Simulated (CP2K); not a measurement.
TiSe in CP2K: the effect of functional

TiSe:

```xyz
2
Lattice="3.4034 0.0000 0.0000 0.0000 3.4034 0.0000 0.0000 0.0000 3.4034" Properties=species:S:1:pos:R:3 pbc="T T T"
Ti    0.0000    0.0000    0.0000
Se    1.7017    1.7017    1.7017
```

The cell comes from a database or a generator and needn't be the stable form of this composition.

Alike in all runs:

```yaml
Program: CP2K 2026.2
Potentials_or_basis: POTENTIAL_UZH Ti GTH-PBE-q12, Se GTH-PBE-q6; TZVP-MOLOPT-PBE-GTH basis
Density_cutoff: 9184 eV
k_mesh: 8 × 8 × 8
Occupations: fermi-dirac, width 0.05 eV
Spin: no spin polarisation
```

| functional | pressure (GPa) |
| --- | --- |
| LDA | ? |
| PBEsol | -17.2 |
| BEEF-vdW | -12.4 |
| HLE16 | -25.2 |
| optB88-vdW | -12.8 |
| HLE17 | -17.7 |

Question: What does the run with functional LDA give?

Answer: Pressure -19.1 GPa.

Caveats: the potentials were made for another functional, which shifts forces and pressure; the basis of atomic orbitals isn't converged, which shifts pressures, moduli and gaps; the potentials were made for a functional far from this one (some runs).

Runs at the PBE level aren't shown here.

Wall-clock times with 2 atoms in the input: LDA band structure, 33 s; PBEsol band structure, 36 s; optB88-vdW single point, 37 s; BEEF-vdW single point, 37 s; HLE16 single point, 37 s; HLE17 band structure, 80 s. They ran on one thread of Arm Neoverse V2. The times give a sense of scale, and aren't a controlled comparison. The hosts were shared with other jobs.
